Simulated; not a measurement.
## Na started on a Si site and Na started on a Si site, 7.36 Å apart on the ideal sites in α-quartz SiO2, 72 atoms, charge 0

All numbers below come from DFT, PBEsol, PAW, plane waves.

Command:

```sh
dft run in.yaml --threads 16 --pin off --max-ram 34200MiB --runs-dir r --events-out ev --progress --plain
```

The input less its lattice and atoms (starting moments on atoms near the defect: 4 μB in all):

```yaml
crystal:
  symmetry: { detect: false }
kpoints:
  mp_grid: { grid: [1, 1, 1], shift: [0.25, 0.25, 0.25] }
hamiltonian:
  xc: pbesol
magnetization:
  spin_polarized: true
scf:
  occupations: { method: fermi_dirac, width: 0.01 }
relax:
  f_tol: 0.03
  max_steps: 80
  escape_saddle: false
  adjacent_minimum: "off"
output:
  forces: true
  eigenvalues: true
  populations: true
```

Start:

```
Si Na O
1.0
     9.90164    0.00000    0.00000
    -4.95082    8.57507    0.00000
     0.00000    0.00000   10.88588
Si Na O
22 2 48
Direct
  0.23624 0.00127 0.16367
  0.23003 0.99787 0.66769
  0.23826 0.49992 0.16351
  0.23280 0.49899 0.66335
  0.73564 0.99972 0.16814
  0.73379 0.99809 0.66689
  0.73631 0.50128 0.16585
  0.73208 0.50146 0.66663
  0.99778 0.23677 0.33177
  0.00132 0.23595 0.83084
  0.99926 0.73454 0.33131
  0.99922 0.73205 0.83063
  0.49787 0.23560 0.33124
  0.50182 0.23516 0.83486
  0.49947 0.73418 0.33266
  0.49844 0.73383 0.83029
  0.26536 0.26475 0.00303
  0.26350 0.76279 0.50078
  0.76725 0.26169 0.99903
  0.76557 0.26806 0.49806
  0.76527 0.76668 0.99990
  0.76785 0.76825 0.49807
  0.26558 0.26078 0.50077
  0.26250 0.76262 0.00067
  0.20584 0.13552 0.10708
  0.20430 0.13355 0.60923
  0.20297 0.63176 0.10607
  0.20733 0.63360 0.60624
  0.70393 0.13466 0.10597
  0.70562 0.13470 0.60552
  0.70469 0.63698 0.10792
  0.70776 0.63414 0.60823
  0.36564 0.07291 0.27301
  0.36879 0.07277 0.77297
  0.36861 0.57341 0.27534
  0.36904 0.57315 0.77526
  0.86626 0.07106 0.27825
  0.86702 0.07658 0.77581
  0.86636 0.57473 0.27226
  0.86840 0.57022 0.77340
  0.42580 0.29276 0.44058
  0.42903 0.29210 0.93837
  0.42644 0.79215 0.44318
  0.42788 0.79312 0.94180
  0.92233 0.29164 0.44142
  0.92544 0.29185 0.93900
  0.92801 0.79272 0.44080
  0.92783 0.79692 0.93756
  0.12845 0.20421 0.39187
  0.13522 0.20531 0.89036
  0.13359 0.70392 0.39363
  0.13177 0.70545 0.89371
  0.63458 0.20950 0.39156
  0.63436 0.20376 0.89757
  0.62921 0.70544 0.39501
  0.63337 0.70544 0.89314
  0.07180 0.36691 0.22687
  0.06896 0.36372 0.72513
  0.06823 0.86353 0.22621
  0.07352 0.86993 0.72633
  0.57792 0.37070 0.22634
  0.57711 0.36966 0.72631
  0.57214 0.86700 0.22707
  0.56958 0.86618 0.72942
  0.29017 0.42437 0.05836
  0.29804 0.42914 0.55823
  0.29621 0.92629 0.05974
  0.29280 0.92610 0.55792
  0.79591 0.42534 0.06238
  0.79274 0.42772 0.56196
  0.79271 0.92796 0.06171
  0.79326 0.92840 0.55855
```

Steps:

```
 step  energy less the first (eV)  largest force component (eV/Å)
start                       0.000                           9.653
    1                      -6.534                           5.680
    2                     -11.432                           2.089
    3                     -13.305                           0.706
    4                     -14.203                           0.386
    5                     -14.554                           0.219
    6                     -14.649                           0.171
    7                     -14.668                           0.135
    8                     -14.688                           0.100
    9                     -14.700                           0.065
   10                     -14.713                           0.086
   11                     -14.736                           0.119
   12                     -14.748                           0.103
   13                     -14.759                           0.058
   14                     -14.770                           0.061
   15                     -14.773                           0.047
   16                     -14.776                           0.037
   17                     -14.777                           0.046
   18                     -14.779                           0.072
   19                     -14.830                           0.637
   20                     -15.069                           1.280
   21                     -15.351                           1.159
   22                     -15.492                           0.657
   23                     -15.544                           0.591
   24                     -15.592                           0.253
   25                     -15.611                           0.140
   26                     -15.611                           0.331
   27                     -15.651                           0.229
   28                     -15.730                           0.599
   29                     -15.827                           0.339
   30                     -15.837                           0.610
   31                     -15.873                           0.274
   32                     -15.877                           0.389
   33                     -15.911                           0.202
   34                     -15.922                           0.106
   35                     -15.931                           0.124
   36                     -15.941                           0.073
   37                     -15.943                           0.055
   38                     -15.944                           0.028
   39                     -15.944                           0.028
```

End:

```xyz
72
Lattice="9.9016 0.0000 0.0000 -4.9508 8.5751 0.0000 0.0000 0.0000 10.8859" Properties=species:S:1:pos:R:3 pbc="T T T"
Si    1.7465    0.7731    2.7192
Si   -2.7152    8.3683    7.4563
Si   -0.1430    4.4439    1.7019
Si   -0.2695    4.4222    7.3097
Si    2.2967    8.5380    1.6683
Si    2.4581    8.4628    7.3145
Si    4.9406    4.3421    1.7194
Si    4.5243    3.7313    6.6926
Si   -0.9911    1.9956    3.3277
Si   -1.1238    2.0227    9.0034
Si   -3.6375    6.3734    3.6615
Si    5.9901    5.7855    8.8496
Si    4.1787    2.3266    3.9036
Si    3.7379    1.8102    9.0194
Si    1.2449    6.3818    3.6325
Si    1.2136    6.3517    9.2061
Si    1.3584    2.4585   10.8391
Si   -1.1780    6.6765    5.4715
Si    6.2465    2.2351   10.7511
Si    6.6601    2.1669    5.3540
Si    3.7275    6.4331   10.8067
Si    3.7205    6.3400    5.4789
Na    1.6565    2.2812    5.5164
Na   -1.8546    7.2059   10.6008
O     1.3958    1.4070    1.2196
O     1.1299    0.8697    7.0714
O    -1.0194    5.6047    0.9828
O    -1.2639    5.4602    6.5554
O     6.3044    1.0999    1.0176
O     6.6049    0.9982    6.4709
O     3.8506    5.3918    1.1547
O     3.6454    5.1423    6.5676
O     3.0253    1.1907    3.6763
O     3.1299    0.2976    8.7601
O     0.6651    5.0047    3.0050
O     0.4962    5.0160    8.6107
O     8.2374    0.6512    2.7466
O     8.3239    0.5653    8.4637
O     6.0054    5.1396    2.6583
O     5.2269    4.5496    8.1599
O     3.7637    3.1413    5.2247
O     2.8160    2.5462   10.1495
O     0.2936    6.9240    4.8390
O     0.3083    6.9815   10.3928
O     8.1532    2.4039    4.7227
O     7.6994    2.5061   10.1125
O     5.2297    6.4096    4.8928
O     5.1754    6.5389   10.0581
O     0.5802    1.6371    3.6036
O     0.2970    1.8929    9.7718
O    -2.1341    6.2776    4.2186
O    -2.4820    5.2359    9.3831
O     5.6776    1.7210    4.1127
O     5.2335    1.6881    9.6090
O     2.7222    6.1009    4.2348
O     2.6827    5.8799    9.7075
O    -1.0817    3.2189    2.2522
O    -1.0624    3.0851    7.7750
O    -3.8492    7.8084    2.8771
O    -3.4827    6.9791    7.8261
O     4.1269    3.2355    2.5625
O     3.7476    2.5870    7.6089
O     1.3639    7.4721    2.4434
O     1.3906    7.4455    8.0017
O     0.9470    3.8666    0.6238
O     0.9097    4.1951    6.2179
O    -2.1375    8.4012    1.6400
O    -1.6744    8.0185    6.2354
O     5.7269    3.6333    0.5001
O     6.0678    3.4916    6.0906
O     3.2416    7.8574    0.5241
O     3.4276    7.7081    6.2645
```

The calculation finished and met its thresholds.

Time: 12 min of wall time on 16 threads of a Platinum 8259CL processor, on a host shared with other runs; peak host memory 3.1 GiB.

Q: How much energy did the relaxation gain, and which atom moved most?

A: 15.94 eV in 39 steps, from a start with small random displacements; atom 1 (Si) moved 1.34 Å, the median atom 0.26 Å (drift of the whole cell removed).

The moment started at 4 μB and ended at 6.0 μB; no other spin state is shown. The one k point has no symmetry partners, which can distort the end along one axis.
